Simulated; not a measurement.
The elements of this relaxed trial crystal are hidden behind letters.

```
lattice vectors (Å)
   4.1208    0.0000    0.0000
   0.0000    4.1208    0.0000
   0.0000    0.0000   11.7744
fractional positions
X 0.5000 0.5000 0.7390
X 0.5000 0.5000 0.2610
X 0.0000 0.0000 0.5000
Z 0.0000 0.0000 0.0000
Q 0.0000 0.5000 0.8575
Q 0.5000 0.0000 0.1425
Q 0.5000 0.0000 0.6195
Q 0.0000 0.5000 0.3805
```

Theory: DFT PBE, scalar-relativistic, plane waves, PAW. The final run on the 8-atom cell used 420 eV, a Γ-centred 8×8×4 mesh, 0.02 eV smearing and no spin polarisation.

| Quantity | Value |
| --- | --- |
| Space group | P-4m2 (No. 115) |
| Conventional cell | a = 4.121 Å, c = 11.774 Å |
| Volume per atom | 24.99 Å³ |
| Density | 5.19 g/cm³ |
| Formation energy | −0.684 eV/atom |
| Gap on the 8×8×4 mesh of the 8-atom cell | 0.89 eV |

Energies are uncorrected and count from the elements' standard states at the same level.

Q: X is a d-block element of period 4, Z is a d-block element of period 5 and Q is a p-block element of period 4. Which elements are they?

A: X = Zn, Z = Cd, Q = Se, so the formula is Zn3CdSe4. Density times volume gives a mean mass of 5.19 × 24.99/1.6605 = 78.1 u per atom, and this set has 78.1 u. Zn on a site of symmetry 2mm has 4 Se at 2.49–2.50 Å; around Cd lie 4 Se at 2.66 Å; Se on its first site has 2 Zn at 2.49 Å and 2 Cd at 2.66 Å; 2 more sites not described. Other sets within the hints have nearly the same mass, so mass alone doesn't settle it; this one was computed.

Kohn–Sham gaps at this level usually fall short of measured ones. A later test with randomly moved atoms came back to the same energy, though modes that don't fit the test's cell weren't probed.

Of two of the runs behind this (PBE cell relaxation; inputs of 8 atoms), the shorter took 15 s of wall time and the longer 3.4 min, on one thread of Intel Xeon 6975P-C (Granite Rapids). Launch command: `dft run input.yaml --threads 1 --pin off --max-ram 2560MiB --backend cpu --events-out ev --progress --plain --runs-dir out`. The hosts were shared, and the program was a development build.
